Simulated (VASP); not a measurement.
# LiF in VASP: relaxation of the atoms with PBE

Aim: the relaxation of the atoms of LiF with PBE.

All numbers are computed with VASP 6.6.1; they aren't measurements. Logs are shortened: lines on timing, memory, paths and dates and some standing lists are left out, and cuts for length are marked.

### 1 The slab as given

The cell holds a slab with vacuum, 8 atoms: a = 2.867 Å, b = 2.867 Å, c = 20.081 Å, α = 90.00°, β = 90.00°, γ = 90.00°.

The cell was built by a generator and needn't be a form met in nature.

### 2 Relaxation of the atoms, PBE

Input file INCAR:

```
SYSTEM = LiF
ALGO = Normal
DIPOL = 0.5 0.5 0.500
EDIFF = 1E-6
EDIFFG = -0.01
ENCUT = 520
GGA = PE
IBRION = 2
IDIPOL = 3
ISIF = 2
ISMEAR = 0
KPAR = 2
LASPH = .True.
LCHARG = .False.
LDIPOL = .True.
LREAL = .False.
LWAVE = .False.
NELM = 120
NSW = 90
PREC = Accurate
SIGMA = 0.03
```

Input file KPOINTS:

```
k-points
0
Gamma
  9 9 1
  0 0 0
```

Input file POSCAR:

```
LiF
1.0
    2.8666675000      0.0000000000      0.0000000000
    0.0000000000      2.8666675000      0.0000000000
    0.0000000000      0.0000000000     20.0811200000
Li F
4 4
Direct
    0.0000000000      0.0000000000      0.3485861300
    0.5000000000      0.5000000000      0.4495287100
    0.0000000000      0.0000000000      0.5504712900
    0.5000000000      0.5000000000      0.6514138700
    0.5000000000      0.5000000000      0.3485861300
    0.0000000000      0.0000000000      0.4495287100
    0.5000000000      0.5000000000      0.5504712900
    0.0000000000      0.0000000000      0.6514138700
```

Potentials or basis: VASP PAW PBE potentials, release 64 (Li_sv, F).

Started as:

```bash
$ cat potpaw_PBE.64/Li_sv/POTCAR potpaw_PBE.64/F/POTCAR > POTCAR
$ mpirun -np 2 vasp_std > vasp.out
```

OUTCAR:

```text
SYSTEM = LiF
   EDIFF = 1E-6
   EDIFFG = -0.01
   ENCUT = 520
   GGA = PE
   IBRION = 2
   ISIF = 2
   ISMEAR = 0
   LASPH = .True.
   LREAL = .False.
   NELM = 120
   NSW = 90
   PREC = Accurate

 ion  position               nearest neighbor table
   1  0.000  0.000  0.349-   5 2.03   5 2.03   5 2.03   5 2.03   6 2.03
   2  0.500  0.500  0.450-   6 2.03   6 2.03   6 2.03   6 2.03   7 2.03   5 2.03
   3  0.000  0.000  0.550-   7 2.03   7 2.03   7 2.03   7 2.03   6 2.03   8 2.03
   4  0.500  0.500  0.651-   8 2.03   8 2.03   8 2.03   8 2.03   7 2.03
   5  0.500  0.500  0.349-   1 2.03   1 2.03   1 2.03   1 2.03   2 2.03
   6  0.000  0.000  0.450-   2 2.03   2 2.03   2 2.03   2 2.03   3 2.03   1 2.03
   7  0.500  0.500  0.550-   3 2.03   3 2.03   3 2.03   3 2.03   2 2.03   4 2.03
   8  0.000  0.000  0.651-   4 2.03   4 2.03   4 2.03   4 2.03   3 2.03

  LATTYP: Found a simple tetragonal cell.
 ALAT       =     2.8666675000
 C/A-ratio  =     7.0050398241

  Lattice vectors:

 A1 = (   2.8666675000,   0.0000000000,   0.0000000000)
 A2 = (   0.0000000000,   2.8666675000,   0.0000000000)
 A3 = (   0.0000000000,   0.0000000000,  20.0811200000)

Analysis of symmetry for initial positions (statically):
=====================================================================
 Subroutine PRICEL returns:
 Original cell was already a primitive cell.

 Routine SETGRP: Setting up the symmetry group for a
 simple tetragonal supercell.

 Subroutine GETGRP returns: Found 16 space group operations
 (whereof  8 operations were pure point group operations)
 out of a pool of 16 trial point group operations.

The static configuration has the point symmetry C_4v.
 The point group associated with its full space group is D_4h.

Analysis of symmetry for dynamics (positions and initial velocities):
=====================================================================
 Subroutine PRICEL returns:
 Original cell was already a primitive cell.

 Routine SETGRP: Setting up the symmetry group for a
 simple tetragonal supercell.

 Subroutine GETGRP returns: Found 16 space group operations
 (whereof  8 operations were pure point group operations)
 out of a pool of 16 trial point group operations.

The dynamic configuration has the point symmetry C_4v.
 The point group associated with its full space group is D_4h.

 Subroutine INISYM returns: Found 16 space group operations
 (whereof  8 operations are pure point group operations),
 and found     1 'primitive' translations

----------------------------------------------------------------------------------------

                                     Primitive cell

  volume of cell :     165.0223

  direct lattice vectors                    reciprocal lattice vectors
     2.866667500  0.000000000  0.000000000     0.348837108  0.000000000  0.000000000
     0.000000000  2.866667500  0.000000000     0.000000000  0.348837108  0.000000000
     0.000000000  0.000000000 20.081120000     0.000000000  0.000000000  0.049798019

  length of vectors
     2.866667500  2.866667500 20.081120000     0.348837108  0.348837108  0.049798019

  position of ions in fractional coordinates (direct lattice)
     0.000000000  0.000000000  0.348586130
     0.500000000  0.500000000  0.449528710
     0.000000000  0.000000000  0.550471290
     0.500000000  0.500000000  0.651413870
     0.500000000  0.500000000  0.348586130
     0.000000000  0.000000000  0.449528710
     0.500000000  0.500000000  0.550471290
     0.000000000  0.000000000  0.651413870

  ion indices of the primitive-cell ions
   primitive index   ion index
                 1           1
                 2           2
                 3           3
                 4           4
                 5           5
                 6           6
                 7           7
                 8           8

----------------------------------------------------------------------------------------

[... 41 lines left out ...]
   k-points           NKPTS =     15   k-points in BZ     NKDIM =     15   number of bands    NBANDS=     25
   number of dos      NEDOS =    301   number of ions     NIONS =      8
   total plane-waves  NPLWV =  86400
   dimension x,y,z NGX =    24 NGY =   24 NGZ =  150
   dimension x,y,z NGXF=    48 NGYF=   48 NGZF=  300
   ions per type =               4   4
   NGX,Y,Z   is equivalent  to a cutoff of  13.92, 13.92, 12.42 a.u.
   NGXF,Y,Z  is equivalent  to a cutoff of  27.84, 27.84, 24.84 a.u.
 SYSTEM =  LiF
   PREC   = accura    normal or accurate (medium, high low for compatibility)
   ISTART =      0    job   : 0-new  1-cont  2-samecut
   ICHARG =      2    charge: 1-file 2-atom 10-const
   ISPIN  =      1    spin polarized calculation?
   LNONCOLLINEAR =      F non collinear calculations
   LSORBIT =      F    spin-orbit coupling
   LASPH  =      T    aspherical Exc in radial PAW
   ENCUT  =  520.0 eV  38.22 Ry    6.18 a.u.   5.33  5.33 37.34*2*pi/ulx,y,z
   NELM   =    120;   NELMIN=  2; NELMDL= -5     # of ELM steps
   EDIFF  = 0.1E-05   stopping-criterion for ELM
   LREAL  =      F    real-space projection
   EDIFFG = -.1E-01   stopping-criterion for IOM
   NSW    =     90    number of steps for IOM
   IBRION =      2    ionic relax: 0-MD 1-quasi-New 2-CG
   NFREE  =      1    steps in history (QN), initial steepest desc. (CG)
   ISIF   =      2    stress and relaxation
   ISYM   =      2    0-nonsym 1-usesym 2-fastsym
   POTIM  = 0.5000    time-step for ionic-motion
   TEBEG  =    0.0;   TEEND  =   0.0 temperature during run
   PSTRESS=    0.0 pullay stress
   NELECT =      40.0000    total number of electrons
   NUPDOWN=      -1.0000    fix difference up-down
   EMIN   =  10.00;   EMAX   =-10.00  energy-range for DOS
   EFERMI =   0.00;   METHOD = LEGACY
   ISMEAR =     0;   SIGMA  =   0.03  broadening in eV -4-tet -1-fermi 0-gaus
   EFERMI_NEDOS =   21; number of points for ismear=-14 and -15
   IALGO  =     38    algorithm
   IMIX   =      4    mixing-type and parameters
     AMIX     =   0.40;   BMIX     =  1.00
     AMIX_MAG =   1.60;   BMIX_MAG =  1.00
  volume/ion in A,a.u.               =      20.63       139.20
  Fermi-wavevector in a.u.,A,eV,Ry     =   1.020737  1.928914 14.175972  1.041905
  Thomas-Fermi vector in A             =   2.154323
   LORBIT       =      0    0 simple, 1 ext, 2 COOP (PROOUT), +10 PAW based schemes
   GGA     = PE    functional components
   LHFCALC =     F    Hartree Fock is set to
   AEXX    =    0.0000 exact exchange contribution
   IVDW    =     0    specifies the selected vdW correction
   LEPSILON=     F    determine dielectric tensor
   LRPA    =     F    only Hartree local field effects (RPA)
 conjugate gradient relaxation of ions
 non-spin polarized calculation
 Gauss-broadening in eV      SIGMA  =   0.03
  energy-cutoff  :      520.00
  volume of cell :      165.02
 maximum number of plane-waves:      4469
 NGX is ok and might be reduce to    24
   NGX = 11   NGY = 11   NGZ = 75

--------------------------------------- Ionic step        1  -------------------------------------------

 number of electron      39.9999977 magnetization

 Free energy of the ion-electron system (eV)
  ---------------------------------------------------
  ext. energy  EPLUGINS =         0.00000000
  ---------------------------------------------------
  free energy    TOTEN  =       -38.24283148 eV

  energy without entropy =      -38.24283148  energy(sigma->0) =      -38.24283148

------------------------ aborting loop because EDIFF is reached ----------------------------------------

  FORCE on cell =-STRESS in cart. coord.  units (eV):
  Direction    XX          YY          ZZ          XY          YZ          ZX
  --------------------------------------------------------------------------------------
  -------------------------------------------------------------------------------------
  Total       -1.3833694     -1.3833694     -0.0561185      0.0000000      0.0000000      0.0000000
  in kB      -13.4309323    -13.4309323     -0.5448461      0.0000000      0.0000000      0.0000000
  external PRESSURE =      -9.1355702 kB  Pullay stress =       0.0000000 kB
[... 239 lines left out ...]
--------------------------------------- Ionic step        7  -------------------------------------------

 number of electron      39.9999952 magnetization

 dipolmoment           0.000000      0.000000      0.000000 electrons x Angstroem

------------------------ aborting loop because EDIFF is reached ----------------------------------------

  FORCE on cell =-STRESS in cart. coord.  units (eV):
  Direction    XX          YY          ZZ          XY          YZ          ZX
  --------------------------------------------------------------------------------------
  -------------------------------------------------------------------------------------
  Total       -1.4057190     -1.4057190     -0.1637827      0.0000000      0.0000000      0.0000000
  in kB      -13.6479219    -13.6479219     -1.5901420      0.0000000      0.0000000      0.0000000
  external PRESSURE =      -9.6286619 kB  Pullay stress =       0.0000000 kB
[... 29 lines left out ...]
--------------------------------------- Ionic step        8  -------------------------------------------

 number of electron      39.9999956 magnetization

 dipolmoment           0.000000      0.000000     -0.000000 electrons x Angstroem

 Free energy of the ion-electron system (eV)
  ---------------------------------------------------
  ext. energy  EPLUGINS =         0.00000000
  ---------------------------------------------------
  free energy    TOTEN  =       -38.26382481 eV

  energy without entropy =      -38.26382481  energy(sigma->0) =      -38.26382481

 E-fermi :  -4.8298     XC(G=0):  -4.5818

 val. band max:       -4.9855224763   @ k =   0.4444   0.0000   0.0000
 cond. band min:       1.8481599011   @ k =   0.0000   0.0000   0.0000
 fundamental gap:      6.8336823774
 Fermi energy:        -4.8298381680

 k-point     1 :       0.0000    0.0000    0.0000
  band No.  band energies     occupation
      1     -46.2076      2.00000
      2     -46.2066      2.00000
      3     -46.1006      2.00000
      4     -46.0702      2.00000
      5     -24.9873      2.00000
      6     -24.6935      2.00000
[... 409 lines left out ...]
     24       9.2073      0.00000
     25       9.4888      0.00000

------------------------ aborting loop because EDIFF is reached ----------------------------------------

 vacuum level on the upper side and lower side of the slab       (xc-potential included)        -0.129        -0.129

  FORCE on cell =-STRESS in cart. coord.  units (eV):
  Direction    XX          YY          ZZ          XY          YZ          ZX
  --------------------------------------------------------------------------------------
  -------------------------------------------------------------------------------------
  Total       -1.4023492     -1.4023492     -0.1555947      0.0000000      0.0000000      0.0000000
  in kB      -13.6152052    -13.6152052     -1.5106459      0.0000000      0.0000000      0.0000000
  external PRESSURE =      -9.5803521 kB  Pullay stress =       0.0000000 kB
[... 23 lines left out ...]
  FREE ENERGIE OF THE ION-ELECTRON SYSTEM (eV)
  ---------------------------------------------------
  free  energy   TOTEN  =       -38.2638248072 eV

  energy  without entropy=      -38.2638248072  energy(sigma->0) =      -38.26382481

 reached required accuracy - stopping structural energy minimisation

 vacuum level on the upper side and lower side of the slab         2.526         2.526
```

It took 2.8 min on 2 MPI ranks of Intel Xeon Platinum 8488C (Sapphire Rapids), shared host; peak memory 0.28 GiB.

What came out:

| Item | Value |
| --- | --- |
| Free energy | -38.2638 eV |
| Energy gained by relaxing | 2.6 meV/atom |
| Ionic steps | 8 |
| Largest force after relaxing | 0.003 eV/Å |
| Band gap on the k mesh | 6.83 eV, indirect (least direct gap 6.93 eV) |

Forces in eV/Å, atoms in the order of the input:
```
Li   0.000  0.000 -0.003
Li   0.000  0.000 -0.001
Li   0.000  0.000  0.001
Li   0.000  0.000  0.003
F    0.000  0.000 -0.003
F    0.000  0.000 -0.001
F    0.000  0.000  0.001
F    0.000  0.000  0.003
```

The path:
| step | energy change (eV) | largest force (eV/Å) | pressure (GPa) |
| --- | --- | --- | --- |
| 1 | 0.0000 | 0.3177 | -0.91 |
| 2 | -0.0141 | 0.1680 | -0.94 |
| 3 | -0.0199 | 0.0738 | -0.96 |
| 4 | -0.0205 | 0.0461 | -0.97 |
| 5 | -0.0208 | 0.0210 | -0.97 |
| 6 | -0.0208 | 0.0277 | -0.97 |
| 7 | -0.0209 | 0.0173 | -0.96 |
| 8 | -0.0210 | 0.0031 | -0.96 |

Final structure:
```
Li F
1.0
     2.86667    0.00000    0.00000
     0.00000    2.86667    0.00000
     0.00000    0.00000   20.08112
Li F
4 4
Direct
  0.00000 0.00000 0.35029
  0.50000 0.50000 0.44876
  0.00000 0.00000 0.55124
  0.50000 0.50000 0.64971
  0.50000 0.50000 0.34691
  0.00000 0.00000 0.44947
  0.50000 0.50000 0.55053
  0.00000 0.00000 0.65309
```

Caveat: the cutoff is under 1.25 times the usual one of these potentials, so pressure, stress and relaxed cells hold a basis-set (Pulay) error. As with any semilocal functional, this PBE gap is likely too small.
